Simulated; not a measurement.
Level of theory: DFT PBE, scalar-relativistic, plane waves, PAW. All cells share a 420 eV cutoff and Γ-centred k meshes spaced at most about 0.3 Å⁻¹ (about 0.25 or finer for metals, 2π included). No spin polarisation in the final relaxations.

These are static total energies at zero pressure. All come from trial cells, and lower structures may exist.

**Question.** Order these relaxed structures of Li3ZrN by energy, lowest first, with the energy over the lowest of them.
A.

Space group Pm-3m (No. 221). a = 4.032 Å, b = 4.032 Å, c = 4.032 Å, α = 90.00°, β = 90.00°, γ = 90.00°
```
atom  site  symmetry       x       y       z
  Li    3c    4/mm.m  0.5000  0.5000  0.0000
  Zr    1a      m-3m  0.0000  0.0000  0.0000
   N    1b      m-3m  0.5000  0.5000  0.5000
```

B.

Space group Cm (No. 8). a = 10.966 Å, b = 3.809 Å, c = 7.113 Å, α = 90.00°, β = 93.44°, γ = 90.00°
| atom | site | symmetry | x | y | z |
| --- | --- | --- | --- | --- | --- |
| Li | 2a | m | 0.3851 | 0.0000 | 0.0170 |
| Li | 2a | m | 0.3818 | 0.0000 | 0.5002 |
| Li | 2a | m | 0.0385 | 0.0000 | 0.9860 |
| Li | 2a | m | 0.1755 | 0.0000 | 0.5020 |
| Li | 2a | m | 0.4766 | 0.5000 | 0.6632 |
| Li | 2a | m | 0.4608 | 0.5000 | 0.2860 |
| Zr | 2a | m | 0.2313 | 0.5000 | 0.7801 |
| Zr | 2a | m | 0.2155 | 0.5000 | 0.2319 |
| N | 2a | m | 0.3031 | 0.5000 | 0.5043 |
| N | 2a | m | 0.3415 | 0.5000 | 0.0291 |

C.

Space group P6/mmm (No. 191). a = 4.439 Å, b = 4.439 Å, c = 4.245 Å, α = 90.00°, β = 90.00°, γ = 120.00°
```json
{"atom": "Li", "site": "3g", "symmetry": "mmm", "x": "0.5000", "y": "0.0000", "z": "0.5000"}
{"atom": "Zr", "site": "1a", "symmetry": "6/mmm", "x": "0.0000", "y": "0.0000", "z": "0.0000"}
{"atom": "N", "site": "1b", "symmetry": "6/mmm", "x": "0.0000", "y": "0.0000", "z": "0.5000"}
```

D.

Space group Amm2 (No. 38). a = 4.344 Å, b = 3.565 Å, c = 18.915 Å, α = 90.00°, β = 90.00°, γ = 90.00°
```csv
atom,site,symmetry,x,y,z
Li,2a,mm2,0.0000,0.0000,0.4053
Li,2a,mm2,0.0000,0.0000,0.1944
Li,2a,mm2,0.0000,0.0000,0.0771
Li,2a,mm2,0.0000,0.5000,0.3220
Li,2a,mm2,0.0000,0.5000,0.0155
Li,2b,mm2,0.5000,0.0000,0.2934
Zr,2b,mm2,0.5000,0.5000,0.4677
Zr,2b,mm2,0.5000,0.5000,0.1206
N,2a,mm2,0.0000,0.5000,0.1266
N,2a,mm2,0.0000,0.5000,0.4584
```

**Answer.** D (0 meV/atom), B (23 meV/atom), C (263 meV/atom), A (765 meV/atom). Forms: D Amm2; B Cm; C P6/mmm; A antiperovskite type, Pm-3m. Counting Li or Zr atoms around N (for each partner element, those within 1.25 times its shortest distance or 1.15 times the sum of covalent radii, where it is the nearest in units of that sum or under 1.3; a plus sign parts groups by distance over the sum of covalent radii; a slash parts the counts of unlike sites): D has N 2+5; B has N 2+4/2+6; C has N 2+6; A has N 6.

A magnetic state wasn't ruled out in cells without spin, among them Pm-3m. Cells relaxed within their symmetry can be saddle points. The Amm2 cell of Li3ZrN came from shaking the P6/mmm one. Some candidate types were left out of the draw beforehand, so a known form may be missing.

Time and hardware: 4 of the runs behind this (PBE cell relaxation; inputs of 5 to 10 atoms) needed 7.9 s to 4.7 min of wall time each, on one thread of AMD EPYC 9R45 (Zen 5). Launch command: `dft run input.yaml --threads 1 --pin off --max-ram 2560MiB --backend cpu --events-out ev --progress --plain --runs-dir out`. The hosts were shared with other jobs. The program was a development build.
